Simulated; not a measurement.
**zigzag MoTe2 nanoribbon (N = 5, bare edges): bands by functional**

Aim: is the zigzag MoTe2 nanoribbon (N = 5, bare edges) a metal or a semiconductor?

Method: DFT PBE, plane waves, PAW; relaxation of a wire's period, in the first sound run; inputs show where later runs differ.

## 1. Set-up

The cell holds 15 atoms: 5 Mo and 10 Te. Its edges and angles: a = 20.322 Å, b = 10.620 Å, c = 3.550 Å, α = 90.0°, β = 90.0°, γ = 90.0°. Vacuum lies along a and b. The structure's axis is c.

## 2. Relaxing the period

Band widths follow the bond lengths, so the wire is relaxed first. The atoms and the third cell vector are free; the box across stays fixed as vacuum. Moments are seeded so that a magnetic state can form if it lies lower. A Fermi-Dirac smearing is set since the result may be a metal. The pressure printed is a third of the stress's trace over the whole box, vacuum included; only the stress along the axis is relaxed.

Contents of input.yaml:

```yaml
crystal:
  lattice:
    - [20.322, 0.0, 0.0]
    - [0.0, 10.62, 0.0]
    - [0.0, 0.0, 3.55]
  atoms:
    - { symbol: Mo, position: [0.172227143, 0.5, 0.0], spin: 0.6 }
    - { symbol: Te, position: [0.373938929, 0.670433145, 0.0] }
    - { symbol: Te, position: [0.373938929, 0.329566855, 0.0] }
    - { symbol: Mo, position: [0.474794822, 0.5, 0.0] }
    - { symbol: Te, position: [0.676506608, 0.670433145, 0.0] }
    - { symbol: Te, position: [0.676506608, 0.329566855, 0.0] }
    - { symbol: Mo, position: [0.7773625, 0.5, 0.0], spin: 0.6 }
    - { symbol: Te, position: [0.222655089, 0.670433145, 0.5] }
    - { symbol: Te, position: [0.222655089, 0.329566855, 0.5] }
    - { symbol: Mo, position: [0.323510982, 0.5, 0.5] }
    - { symbol: Te, position: [0.525222768, 0.670433145, 0.5] }
    - { symbol: Te, position: [0.525222768, 0.329566855, 0.5] }
    - { symbol: Mo, position: [0.626078661, 0.5, 0.5] }
    - { symbol: Te, position: [0.827790447, 0.670433145, 0.5] }
    - { symbol: Te, position: [0.827790447, 0.329566855, 0.5] }
magnetization:
  spin_polarized: true
kpoints:
  mp_grid: { grid: [1, 1, 23] }
scf:
  occupations: { method: fermi_dirac, width: 0.05 }
hamiltonian:
  xc: pbe
relax:
  cell: { fix: [a, b, alpha, beta, gamma] }
  max_steps: 60
```

Launch:

```bash
dft run input.yaml --threads 4 --pin off --max-ram 16384MiB --backend cpu --events-out ev --progress --plain --runs-dir out
```

Numbers of over 12 decimals in the logs are rounded to 6 here.

Log:

```text
Engine: dft, aarch64-unknown-linux-gnu
Pseudopotentials: kind: paw
Pseudopotential: Mo, paw, valence charge 14, recommended cutoff 420 eV (normal), Mo.paw
Pseudopotential: Te, paw, valence charge 16, recommended cutoff 420 eV (normal), Te.paw
Functional definition: PBE
  parameter kappa = 0.804
  parameter beta = 0.066725
  exchange = pbe_x(kappa = kappa, mu = beta*pi^2/3)
  correlation = pbe_c(beta = beta)
Crystal: 15 atoms, lattice volume = 766.160 Å³
Basis set: ecut = 420 eV, 14959 PW (Γ), exchange–correlation on 288×144×48 points (8 copies of the dense FFT grid, shifted against one another)
Bands: 139, of which v1, the nominal top of the filled ones, is band 115 counted from 1 (114 counted from 0)
Symmetry: 4 space group operations
Space group: Pmm2 (ITA 25), of the structure as read, at distance tolerance 9.2e-5 Å
Magnetic group: BNS 25.57 (UNI 155), of the structure as read, at distance tolerance 9.2e-5 Å
k-points: 12 of 23
Non-local potential: Mo, projectors of the file, l = 0: 3, l = 1: 2, l = 2: 2, l = 3: 1
Non-local potential: Te, projectors of the file, l = 0: 2, l = 1: 2, l = 2: 2, l = 3: 2
PAW form: soft (Blöchl's): semilocal exchange-correlation on the pseudo side does not see the compensation charge
PAW one-centre angular grid: Mo, 590 points (default); XC on 64 Gauss nodes
PAW one-centre angular grid: Te, 590 points (default); XC on 64 Gauss nodes
Initial density: superposition of atomic densities (neutral atoms: chi_scale 0, normalization atom)
Starting moments: Σ|m| = 1.2 μB on 2 of 15 sites
Initial wavefunctions: pseudopotential atomic-orbital guess
Functional: x = pbe(κ = 0.804, μ = 0.219515), c = pbe(β = 0.066725)
SCF iter   1: F=—  HF=-94583.527739 eV  |F-HF|=—  |Δ(HF+E_count)|=         —  Δρ=1.82e-2 (↑1.82e-2 ↓1.74e-2)  dr2=2.02e1  dr2_m=2.43e-2  M=0.579 μB ∫|m|=1.189 μB  β_m=0.30  ethr=3.10e-3  ⟨swp⟩=7.5  Hψ=12873  notcnv=0  defer=14
Mixer restart at iter 1: flushing history
preconditioner: auto → LDOS  [metal: Δε(μ)=0.047 eV  Ē_g=7.081 eV  σ=0.050 eV  W_gap=0.22  n_scr=150 (ndim 8)  ℏωp=12.7 eV  f_vac=0.447  D(μ)=3.09/eV (n_scr^D=10)]
spin=Collinear: LDOS preconditioning applied to the charge; magnetization (m = ρ↑ − ρ↓) channel mixes plain (no charge-response kernel on spin).
SCF iter   2: F=—  HF=-94580.411533 eV  |F-HF|=—  |Δ(HF+E_count)|=    3.12e0  Δρ=8.52e-3 (↑8.52e-3 ↓8.43e-3)  dr2=5.24e0  dr2_m=1.41e-2  M=0.567 μB ∫|m|=1.176 μB  β_m=0.33  ethr=3.10e-3  ⟨swp⟩=3.0  Hψ=5855  notcnv=0  defer=263
SCF iter   3: F=—  HF=-94579.855040 eV  |F-HF|=—  |Δ(HF+E_count)|=   5.56e-1  Δρ=5.96e-3 (↑5.96e-3 ↓5.95e-3)  dr2=1.70e0  dr2_m=8.35e-3  M=0.547 μB ∫|m|=1.187 μB  β_m=0.39  ethr=2.28e-3  ⟨swp⟩=3.0  Hψ=4271  notcnv=0  defer=263
SCF iter   4: F=—  HF=-94579.772772 eV  |F-HF|=—  |Δ(HF+E_count)|=   8.23e-2  Δρ=4.20e-3 (↑4.17e-3 ↓4.20e-3)  dr2=2.06e0  dr2_m=7.56e-3  M=0.596 μB ∫|m|=1.244 μB  β_m=0.35  ethr=7.38e-4  ⟨swp⟩=3.0  Hψ=4715  notcnv=0  defer=262
SCF iter   5: F=—  HF=-94579.685992 eV  |F-HF|=—  |Δ(HF+E_count)|=   8.68e-2  Δρ=2.14e-3 (↑2.14e-3 ↓2.12e-3)  dr2=4.27e-1  dr2_m=4.93e-3  M=0.575 μB ∫|m|=1.276 μB  β_m=0.38  ethr=7.38e-4  ⟨swp⟩=2.4  Hψ=3818  notcnv=0  defer=248
SCF iter   6: F=—  HF=-94579.679653 eV  |F-HF|=—  |Δ(HF+E_count)|=   6.34e-3  Δρ=1.09e-3 (↑1.09e-3 ↓9.50e-4)  dr2=3.04e-2  dr2_m=3.48e-3  M=0.567 μB ∫|m|=1.354 μB  β_m=0.50  ethr=1.86e-4  ⟨swp⟩=2.0  Hψ=3637  notcnv=0  defer=248
SCF iter   7: F=—  HF=-94579.719388 eV  |F-HF|=—  |Δ(HF+E_count)|=         —  Δρ=2.68e-3 (↑2.68e-3 ↓2.26e-3)  dr2=4.27e-2  dr2_m=4.05e-2  M=0.830 μB ∫|m|=1.723 μB  β_m=0.50  ethr=1.32e-5  ⟨swp⟩=2.0  Hψ=4725  notcnv=0  defer=246
SCF iter   8: F=—  HF=-94579.736198 eV  |F-HF|=—  |Δ(HF+E_count)|=         —  Δρ=2.35e-3 (↑2.35e-3 ↓1.84e-3)  dr2=4.03e-2  dr2_m=2.94e-2  M=0.837 μB ∫|m|=2.023 μB  β_m=0.50  ethr=1.32e-5  ⟨swp⟩=2.0  Hψ=4845  notcnv=0  defer=246
SCF iter   9: F=—  HF=-94579.743496 eV  |F-HF|=—  |Δ(HF+E_count)|=   7.30e-3  Δρ=1.93e-3 (↑1.93e-3 ↓1.38e-3)  dr2=5.26e-2  dr2_m=1.79e-2  M=0.845 μB ∫|m|=2.226 μB  β_m=0.41  ethr=1.32e-5  ⟨swp⟩=2.0  Hψ=4096  notcnv=0  defer=246
SCF iter  10: F=—  HF=-94579.747476 eV  |F-HF|=—  |Δ(HF+E_count)|=   3.98e-3  Δρ=9.04e-4 (↑9.04e-4 ↓6.03e-4)  dr2=2.75e-2  dr2_m=3.01e-3  M=0.846 μB ∫|m|=2.533 μB  β_m=0.75  ethr=1.32e-5  ⟨swp⟩=2.3  Hψ=5624  notcnv=0  defer=247
SCF iter  11: F=—  HF=-94579.748508 eV  |F-HF|=—  |Δ(HF+E_count)|=   1.03e-3  Δρ=3.35e-4 (↑3.35e-4 ↓2.26e-4)  dr2=2.42e-3  dr2_m=3.96e-4  M=0.854 μB ∫|m|=2.647 μB  β_m=0.69  ethr=1.20e-5  ⟨swp⟩=2.1  Hψ=4106  notcnv=0  defer=247
SCF iter  12: F=—  HF=-94579.748400 eV  |F-HF|=—  |Δ(HF+E_count)|=   1.07e-4  Δρ=1.40e-4 (↑1.40e-4 ↓1.38e-4)  dr2=3.23e-4  dr2_m=1.12e-4  M=0.860 μB ∫|m|=2.674 μB  β_m=0.68  ethr=1.05e-6  ⟨swp⟩=2.0  Hψ=5858  notcnv=0  defer=247
SCF iter  13: F=—  HF=-94579.748407 eV  |F-HF|=—  |Δ(HF+E_count)|=   7.40e-6  Δρ=8.30e-5 (↑8.30e-5 ↓5.42e-5)  dr2=2.89e-4  dr2_m=2.46e-5  M=0.871 μB ∫|m|=2.706 μB  β_m=0.66  ethr=1.41e-7  ⟨swp⟩=2.2  Hψ=6077  notcnv=0  defer=247
SCF iter  14: F=—  HF=-94579.748415 eV  |F-HF|=—  |Δ(HF+E_count)|=   7.75e-6  Δρ=4.10e-5 (↑4.10e-5 ↓2.66e-5)  dr2=7.84e-5  dr2_m=6.09e-6  M=0.872 μB ∫|m|=2.703 μB  β_m=0.67  ethr=1.26e-7  ⟨swp⟩=2.0  Hψ=4177  notcnv=0  defer=247
SCF iter  15: F=—  HF=-94579.748440 eV  |F-HF|=—  |Δ(HF+E_count)|=   2.49e-5  Δρ=1.63e-5 (↑1.63e-5 ↓1.61e-5)  dr2=1.76e-5  dr2_m=9.13e-7  M=0.873 μB ∫|m|=2.705 μB  β_m=0.61  ethr=3.41e-8  ⟨swp⟩=2.0  Hψ=4239  notcnv=0  defer=247
SCF iter  16: F=—  HF=-94579.748439 eV  |F-HF|=—  |Δ(HF+E_count)|=   7.15e-7  Δρ=1.37e-5 (↑1.37e-5 ↓9.14e-6)  dr2=3.93e-6  dr2_m=6.46e-7  M=0.873 μB ∫|m|=2.705 μB  β_m=0.65  ethr=7.66e-9  ⟨swp⟩=2.0  Hψ=3776  notcnv=0  defer=247
SCF iter  17: F=—  HF=-94579.748440 eV  |F-HF|=—  |Δ(HF+E_count)|=   5.38e-7  Δρ=7.68e-6 (↑6.28e-6 ↓7.68e-6)  dr2=1.01e-6  dr2_m=2.51e-7  M=0.874 μB ∫|m|=2.707 μB  β_m=0.70  ethr=1.71e-9  ⟨swp⟩=2.0  Hψ=4205  notcnv=0  defer=247
SCF iter  18: F=—  HF=-94579.748440 eV  |F-HF|=—  |Δ(HF+E_count)|=   2.50e-7  Δρ=4.95e-6 (↑4.95e-6 ↓3.21e-6)  dr2=4.21e-7  dr2_m=9.46e-8  M=0.874 μB ∫|m|=2.708 μB  β_m=0.72  ethr=4.38e-10  ⟨swp⟩=2.0  Hψ=4688  notcnv=0  defer=247
SCF iter  19: F=—  HF=-94579.748440 eV  |F-HF|=—  |Δ(HF+E_count)|=   1.14e-7  Δρ=2.57e-6 (↑2.57e-6 ↓1.61e-6)  dr2=8.75e-8  dr2_m=2.55e-8  M=0.874 μB ∫|m|=2.709 μB  β_m=0.71  ethr=1.83e-10  ⟨swp⟩=2.0  Hψ=5361  notcnv=0  defer=247
[...]
relax step   9: F+E_penalty+E_count = -94580.40874100 eV  Δ(F+E_penalty+E_count) = -7.983e-5 eV  max|allowed force component| = 2.801e-3 eV/Å  Δτ_max = 0.0056 Å  P = +0.033 GPa  Ω = 760.312 Å³  energy of the carried Pulay correction = +5.457e-4 eV  fix = [a, b, alpha, beta, gamma]  reactions: a -0.008, b +0.100 GPa  (12 SCF iters, dr2 threshold 7.93e-9 eV, accepted)
Initial wavefunctions: pseudopotential atomic-orbital guess (no wavefunctions were taken with the density)
iter 1 solved again at ethr=2.02e-7 eV; its pass at ethr=3.10e-3 eV (dr2=4.64e-4 eV) is discarded
SCF iter   1: F=—  HF=-94580.407956 eV  |F-HF|=—  |Δ(HF+E_count)|=         —  Δρ=4.26e-6 (↑4.26e-6 ↓4.23e-6)  dr2=8.31e-8  dr2_m=1.34e-9  M=0.502 μB ∫|m|=2.552 μB  β_m=0.65  ethr=2.02e-7  ⟨swp⟩=4.1  Hψ=22616  notcnv=0
eigensolver tolerance schedule: the retry pair's looser diagonalisation over-reported the residual by 5587.13 of it (diagonalisation noise at 0.57 of the residual, at the tolerance the schedule requests for it); recorded, not acted on — ethr = c·dr2/N_el stays at c = 1.0e-1
preconditioner: auto → LDOS  [metal: Δε(μ)=0.018 eV  Ē_g=6.762 eV  σ=0.050 eV  W_gap=0.09  n_scr=64 (ndim 8)  ℏωp=12.8 eV  f_vac=0.461  D(μ)=8.05/eV (n_scr^D=36)]
spin=Collinear: LDOS preconditioning applied to the charge; magnetization (m = ρ↑ − ρ↓) channel mixes plain (no charge-response kernel on spin).
SCF iter   2: F=—  HF=-94580.408206 eV  |F-HF|=—  |Δ(HF+E_count)|=   2.50e-4  Δρ=1.37e-6 (↑1.37e-6 ↓1.33e-6)  dr2=1.67e-8  dr2_m=3.10e-10  M=0.502 μB ∫|m|=2.552 μB  β_m=0.53  ethr=3.61e-11  ⟨swp⟩=3.7  Hψ=9025  notcnv=0
SCF iter   3: F=—  HF=-94580.408206 eV  |F-HF|=—  |Δ(HF+E_count)|=   1.31e-8  Δρ=5.92e-7 (↑5.69e-7 ↓5.92e-7)  dr2=5.92e-9  dr2_m=7.99e-11  M=0.502 μB ∫|m|=2.552 μB  β_m=0.55  ethr=7.27e-12  ⟨swp⟩=2.6  Hψ=5784  notcnv=0
SCF iter   4: F=—  HF=-94580.408206 eV  |F-HF|=—  |Δ(HF+E_count)|=   2.17e-9  Δρ=2.44e-7 (↑2.44e-7 ↓2.26e-7)  dr2=1.71e-9  dr2_m=3.48e-11  M=0.502 μB ∫|m|=2.552 μB  β_m=0.53  ethr=2.57e-12  ⟨swp⟩=2.0  Hψ=4160  notcnv=0
SCF iter   5: F=—  HF=-94580.408206 eV  |F-HF|=—  |Δ(HF+E_count)|=  3.35e-10  Δρ=9.19e-8 (↑9.19e-8 ↓8.38e-8)  dr2=1.63e-10  dr2_m=1.42e-11  M=0.502 μB ∫|m|=2.552 μB  β_m=0.55  ethr=1.00e-12  ⟨swp⟩=2.0  Hψ=3688  notcnv=0
SCF iter   6: F=—  HF=-94580.408206 eV  |F-HF|=—  |Δ(HF+E_count)|=  1.60e-10  Δρ=4.06e-8 (↑3.85e-8 ↓4.06e-8)  dr2=2.37e-11  dr2_m=6.74e-12  M=0.502 μB ∫|m|=2.552 μB  β_m=0.66  ethr=1.00e-12  ⟨swp⟩=1.0  Hψ=3336  notcnv=0
SCF iter   7: F=-94580.408206 eV  HF=-94580.408206 eV  |F-HF|=1.02e-10  |Δ(HF+E_count)|=  4.37e-11  Δρ=2.78e-8 (↑2.78e-8 ↓1.43e-8)  dr2=1.56e-11  dr2_m=1.95e-12  M=0.502 μB ∫|m|=2.552 μB  ethr=1.00e-12  ⟨swp⟩=2.7  Hψ=9701  notcnv=0
SCF 10 converged in 7 iterations: F = -94580.408206 eV  dr2 = 1.56e-11
relax step  10: F+E_penalty+E_count = -94580.40820576 eV  Δ(F+E_penalty+E_count) = +5.352e-4 eV  max|allowed force component| = 2.812e-3 eV/Å  Δτ_max = 0.0000 Å  P = +0.033 GPa  Ω = 760.312 Å³  fix = [a, b, alpha, beta, gamma]  reactions: a -0.007, b +0.101 GPa  stress off target by 6.39e-3 GPa on what of the cell is left free  SCF on the basis re-selected at this cell (its energy is not comparable with the rows above)  (7 SCF iters)
basis re-selected at this cell: Δ(F+E_penalty+E_count) = +5.352e-4 eV, ΔP = +0.000 GPa vs the last step (what re-selecting the basis moved, of the pressure what is left beyond the Pulay correction that the steps carried, after the strain that the cell walked since its last selection, with what the two solves' SCF thresholds leave and, on support functions, any second-order correction that the steps lacked; it is no m [...]
SCF converged after 7 iterations
Magnetization: 0.5021 μB (115.2511 up, 114.7489 down)
Absolute magnetization: 2.5646 μB (∫|ρ↑−ρ↓|, with the PAW one-centre terms)
Spin contamination: 0.8761 ħ² per cell (⟨S²⟩ above its minimum at these occupations)
Per-site moments (μB) at R_I (Å): [(0.946626, 1.116742), (0.00946769, 1.129274), (0.00946769, 1.129274), (-0.00661851, 1.127548), (-0.015817, 1.122068), (-0.015817, 1.122068), (0.105021, 1.118287), (-0.015391, 1.116742), (-0.015391, 1.116742), (-0.026690, 1.137302), (-0.000739252, 1.127548), (-0.000739252, 1.127548), (-0.030275, 1.128900), (-0.188538, 1.118287), (-0.188538, 1.118287)]
Free energy (F): -94580.408206 eV
Harris-Foulkes:  -94580.408206 eV  (|F-HF|=1.02e-10)
Internal energy: -94580.344253 eV  (E = F + TS)
E sigma→0 (E₀):  -94580.376229 eV
Entropy (-TS):   -0.063953 eV (-4.264 meV/atom)
Fermi energy:    4.040783 eV
--- Per-component energies (eV) ---
  E_band       = -4835.780319
  E_kinetic    = 4010.752240
  E_local      = -75191.897694  (includes V_loc(G=0)·N_el)
  E_nonlocal   = -2381.123962
  E_hartree    = 37716.668536
  E_xc         = -2156.443234
  E_vxc        = -2180.995133  (∫ρ·V_xc dr)
  E_paw        = -62634.550591  (= ΣΔE_a)
  E_vpaw       = -4525.851309  (= ΣTr[D̂ρ^β])
  E_aug_tail   = -0.001618  (compensation charges beyond the density's cutoff)
  E_ewald      = 6056.252071
  E_smearing   = -0.063953  (= −TS)
  E_closure    = -0.000000  (closes the sum)
  Σ components = -94580.408206   (vs F -94580.408206, Δ=0.00e0)
--- Forces (eV/Å), atoms counted from 1 ---
  atom   1  Mo    -0.00091630     0.00000000     0.00000000
  atom   2  Te     0.00022398     0.00003624    -0.00000000
  atom   3  Te     0.00022398    -0.00003624     0.00000000
  atom   4  Mo     0.00119138     0.00000000     0.00000000
  atom   5  Te     0.00090367    -0.00224569     0.00000000
  atom   6  Te     0.00090367     0.00224569    -0.00000000
  atom   7  Mo    -0.00281166     0.00000000     0.00000000
  atom   8  Te    -0.00014458    -0.00183729     0.00000000
  atom   9  Te    -0.00014458     0.00183729    -0.00000000
  atom  10  Mo    -0.00080571     0.00000000     0.00000000
  atom  11  Te    -0.00169316     0.00160348    -0.00000000
  atom  12  Te    -0.00169316    -0.00160348     0.00000000
  atom  13  Mo     0.00185609    -0.00000000    -0.00000000
  atom  14  Te     0.00145332     0.00128082    -0.00000000
  atom  15  Te     0.00145332    -0.00128082     0.00000000
  max |Σ_I F_I| component: 2.60e-7 eV/Å
--- Stress (GPa, compression-positive) ---
       -0.007401       0.000000       0.000000
        0.000000       0.100558      -0.000000
        0.000000      -0.000000       0.006391
  P = ⅓ Tr σ = 0.0332 GPa (0.332 kbar)
--- Relaxed structure (9 steps of the walk, 9 accepted, 1 SCFs on fresh bases) ---
  F+E_penalty+E_count = -94580.40820576 eV   max|allowed force component| = 2.812e-3 eV/Å   (the final SCF, on the basis selected at the relaxed cell)
  cell:  # Å, volume = 760.3122 Å³
    - [20.322, 0, 0]
    - [0, 10.62, 0]
    - [0, 0, 3.522905]
  atoms:
    - { symbol: Mo, position: [0.202313, 0.5, -9.56034918326815e-18] }
    - { symbol: Te, position: [0.371015, 0.668856, 9.2928207280965e-19] }
    - { symbol: Te, position: [0.371015, 0.331144, 9.292820728096505e-19] }
    - { symbol: Mo, position: [0.472803, 0.5, 6.329158635339653e-19] }
    - { symbol: Te, position: [0.674548, 0.673085, 6.225110862017273e-19] }
    - { symbol: Te, position: [0.674548, 0.326915, 6.225110862017259e-19] }
    - { symbol: Mo, position: [0.773214, 0.5, 1.3181924560168904e-18] }
    - { symbol: Te, position: [0.217267, 0.691456, 0.500000] }
    - { symbol: Te, position: [0.217267, 0.308544, 0.500000] }
    - { symbol: Mo, position: [0.315275, 0.5, 0.500000] }
    - { symbol: Te, position: [0.523570, 0.671175, 0.500000] }
    - { symbol: Te, position: [0.523570, 0.328825, 0.500000] }
    - { symbol: Mo, position: [0.624235, 0.5, 0.500000] }
    - { symbol: Te, position: [0.832781, 0.657040, 0.500000] }
    - { symbol: Te, position: [0.832781, 0.342960, 0.500000] }
```

Elapsed: 21 min, on 4 threads of Arm Neoverse V2, shared host; peak memory 3.2 GiB; 81 min of CPU time.

Relaxation path:

| step | energy less that of the first step (eV) | largest force component (eV/Å) | pressure (GPa) | volume (Å³) |
| --- | --- | --- | --- | --- |
| 1 | 0.0000 | 1.3545 | -0.37 | 766.16 |
| 2 | -0.3161 | 0.7228 | 0.12 | 760.65 |
| 3 | -0.5916 | 0.3464 | 0.14 | 758.20 |
| 4 | -0.6522 | 0.1248 | 0.07 | 760.07 |
| 5 | -0.6578 | 0.0668 | 0.01 | 760.76 |
| 6 | -0.6596 | 0.0408 | 0.01 | 760.44 |
| 7 | -0.6601 | 0.0204 | 0.03 | 760.25 |
| 8 | -0.6602 | 0.0113 | 0.03 | 760.38 |
| 9 | -0.6603 | 0.0028 | 0.03 | 760.31 |
| 10* | -0.6598 | 0.0028 | 0.03 | 760.31 |

Relaxation steps marked * repeat the geometry before them on a plane-wave basis chosen anew for their cell, so energy and pressure can jump there.

The run keeps the 4 symmetry operations that it works with, so distortions that break them were not tested.

| cell as run | before | after | change |
| --- | --- | --- | --- |
| c (Å) | 3.550 | 3.523 | -0.8 % |

The atoms that moved most (Å, along periodic axes as changes of fractional coordinates times the final cell, across vacuum about the mean position):

| atom | dx | dy | dz | length |
| --- | --- | --- | --- | --- |
| Mo1 | 0.611 | 0.000 | 0.000 | 0.611 |
| Te8 | -0.109 | 0.223 | 0.000 | 0.249 |
| Te9 | -0.109 | -0.223 | 0.000 | 0.249 |
| Te14 | 0.101 | -0.142 | 0.000 | 0.175 |
| Te15 | 0.101 | 0.142 | 0.000 | 0.175 |
| Mo10 | -0.167 | 0.000 | 0.000 | 0.167 |
| Mo7 | -0.084 | 0.000 | 0.000 | 0.084 |
| Te3 | -0.059 | 0.017 | 0.000 | 0.062 |

Final coordinates:

```cif
data_structure
_symmetry_space_group_name_H-M 'P 1'
_symmetry_Int_Tables_number 1
_cell_length_a 20.3220
_cell_length_b 10.6200
_cell_length_c 3.5229
_cell_angle_alpha 90.000
_cell_angle_beta 90.000
_cell_angle_gamma 90.000
_cell_volume 760.31
loop_
_atom_site_label
_atom_site_type_symbol
_atom_site_fract_x
_atom_site_fract_y
_atom_site_fract_z
_atom_site_occupancy
Mo1 Mo 0.20231 0.50000 0.00000 1
Te2 Te 0.37101 0.66886 0.00000 1
Te3 Te 0.37101 0.33114 0.00000 1
Mo4 Mo 0.47280 0.50000 0.00000 1
Te5 Te 0.67455 0.67309 0.00000 1
Te6 Te 0.67455 0.32691 0.00000 1
Mo7 Mo 0.77321 0.50000 0.00000 1
Te8 Te 0.21727 0.69146 0.50000 1
Te9 Te 0.21727 0.30854 0.50000 1
Mo10 Mo 0.31527 0.50000 0.50000 1
Te11 Te 0.52357 0.67117 0.50000 1
Te12 Te 0.52357 0.32883 0.50000 1
Mo13 Mo 0.62424 0.50000 0.50000 1
Te14 Te 0.83278 0.65704 0.50000 1
Te15 Te 0.83278 0.34296 0.50000 1
```

This step gave:

| Item | Value |
| --- | --- |
| energy at zero smearing | -94580.3762 eV |
| total moment | 0.5021 μB |
| absolute moment | 2.565 μB |
| cell length along the wire | 3.523 Å |

Site moment by atom:

| atom | site moment (μB) |
| --- | --- |
| Mo1 | 0.947 |
| Te2 | 0.009 |
| Te3 | 0.009 |
| Mo4 | -0.007 |
| Te5 | -0.016 |
| Te6 | -0.016 |
| Mo7 | 0.105 |
| Te8 | -0.015 |
| Te9 | -0.015 |
| Mo10 | -0.027 |
| Te11 | -0.001 |
| Te12 | -0.001 |
| Mo13 | -0.030 |
| Te14 | -0.189 |
| Te15 | -0.189 |

The cell's length comes to 3.523 Å with an absolute moment of 2.56 μB a cell.

[end of part 1 of 4]

[Logs are printed without paths, hosts, clocks, repeated set-up lines and the standing remarks that a program may print on its own settings, such as how far it seeks lower states.]

[Hosts, paths, dates, database ids (printed as entryN), source tags and the programs' standing remarks are cut or masked in the printed files.]
